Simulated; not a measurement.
A free-standing MoSi2N4-type monolayer of WSi2N4 was put through the program (plane waves). The cell was relaxed with r2SCAN and then strained (uniaxial -2.0 % along x, other directions held), with the atoms relaxed again with r2SCAN; k points keep the names of the unstrained zone.

The cell given to it:
```xyz
7
Lattice="2.8379 0.0000 0.0000 -1.4189 2.5078 0.0000 0.0000 0.0000 37.7608" Properties=species:S:1:pos:R:3 pbc="T T F"
W     0.0000    0.0145   13.0000
N     0.0000    1.6820   14.2599
N     0.0000    1.6820   11.7401
Si    0.0000    1.6685   15.9934
Si    0.0000    1.6685   10.0066
N     1.4189    0.8220   16.4977
N     1.4189    0.8220    9.5023
```
The sheet repeats along a and b alone.

The output, standing remarks left out:
```
scf.n_extra_bands = 5 over 21 filled bands (N_el = 42.0): the run solves 26 bands
Crystal: 7 atoms, lattice volume = 268.740 Å³
Basis set: ecut = 420 eV, 5283 PW (Γ)
Bands: 26, of which v1, the nominal top of the filled ones, is band 21 counted from 1 (20 counted from 0)
Symmetry: 4 space group operations
Space group: Amm2 (ITA 38)
k-points: 13 of 36 (time reversal used)
Exchange kernel: α = 0.2500, screened, ω = 0.2079 Å⁻¹, Wigner–Seitz truncation, v(0) = 1040.6351 eV·Å³, q-mesh 6×6×1
preconditioner: auto → none  [insulator: Δε(μ)=3.043 eV  ℏωp=13.2 eV]
hybrid outer 1: dexx = +1.567e-2 eV, tail = 3.10e-5 eV
hybrid outer 2: dexx = +5.305e-7 eV, tail = 9.22e-9 eV, Δε = 4.59e-3 eV, ΔF = 3.75e-3 eV/Å
hybrid SCF converged: 2 outer / 12 inner (+5 warm-up)
Free energy (F): -13200.744220 eV
Fermi energy:    -5.674905 eV
--- Per-component energies (eV) ---
  E_band       = -935.025356
  E_kinetic    = 1081.524227
  E_local      = -154588.328769
  E_nonlocal   = 226.373316
  E_hartree    = 76636.354905
  E_xc         = -501.539023
  E_vxc        = -517.084545
  E_exx        = -108.788286
  E_paw        = -10114.198083
  E_vpaw       = -192.646242
  E_ewald      = 74170.986784
  E_core_change = -3.129658
--- Forces (eV/Å), atoms counted from 1 ---
  atom   1  W       0.00000    -0.01125      0.00000
  atom   2  N       0.00000      0.00578    -0.29897
  atom   3  N       0.00000      0.00578      0.29897
  atom   4  Si      0.00000      0.00077    -0.02637
  atom   5  Si      0.00000      0.00077      0.02637
  atom   6  N       0.00000    -0.00091    -0.02639
  atom   7  N       0.00000    -0.00091      0.02639
--- 2D stress c σ (N/m, compression-positive) ---
       10.321246       0.000000       0.000000
        0.000000       1.008463       0.000000
        0.000000       0.000000       0.000000
  P = ½ c Tr σ = 5.6649 N/m
--- Band table (eV; the first three rows and the last of 13) ---
  k-point 0: bands = […, -10.0894, -9.9415, -8.8030, -8.7192, -8.6009, -5.6749, -1.9505, -1.6548, -0.8940, -0.7703, …]
  k-point 1: bands = […, -10.1426, -9.6418, -9.3610, -9.1372, -8.6384, -6.4327, -2.0243, -1.6195, -0.9070, -0.0091, …]
  k-point 2: bands = […, -10.6203, -9.9970, -9.7037, -8.6214, -8.5892, -7.3080, -1.4918, -1.3185, -1.0817, -0.2604, …]
  k-point 12: bands = […, -11.7972, -9.7484, -9.7332, -8.9132, -8.5825, -6.7667, -1.6186, -0.8154, -0.2791, 0.3032, …]
```

The file bands.tsv (bands near the Fermi energy, numbered from 0, rounded):
```tsv
# k_distance	band_16	band_17	band_18	band_19	band_20	band_21	band_22	band_23	band_24
# fermi_ev = -5.674905
# [0, 0, 0] at k_distance = 0.000000
# [0.5, 0, 0] at k_distance = 1.271937
# [0.3333333333, 0.3333333333, 0] at k_distance = 1.998911
# levels_relative_to = fermi_ev
0.000	-4.267	-3.128	-3.044	-2.926	0.000	3.724	4.020	4.781	4.905
1.272	-4.921	-3.586	-2.666	-2.600	-1.342	3.232	3.781	5.228	5.560
1.999	-5.681	-3.904	-3.362	-2.996	-0.185	3.016	5.898	6.234	6.534
```
In order the rows are Γ, M, K.

**Question.** Which of these blocks stood in the input: relax, gw, phonons, dielectric, magnetization (spin_orbit)?

**Answer.** None of them. A single point prints forces and stress when the output block asks for them.

**Question.** Which k mesh was typed?

**Answer.** 6×6×1, Γ-centred.

**Question.** How were the bands filled?

**Answer.** Fixed occupations.

**Question.** Which functional?

**Answer.** HSE06. The exchange loop and the term E_exx show exact exchange. Close relatives of this functional can't be ruled out from these lines alone.

**Question.** It ran on 1 × NVIDIA H100 80GB HBM3 with 2 threads of AMD EPYC 7R13 Processor (Zen 3), on a shared host, load about 1.8 per core. About how long did it take, and how much host memory at the peak?

**Answer.** About 30 s, with a peak of 3.5 GiB.

Computed, not measured; no magnetism was allowed, and whether the structure is a known phase isn't checked.

Spin-orbit coupling is left out, which matters wherever the heavy atoms make up the band edges.
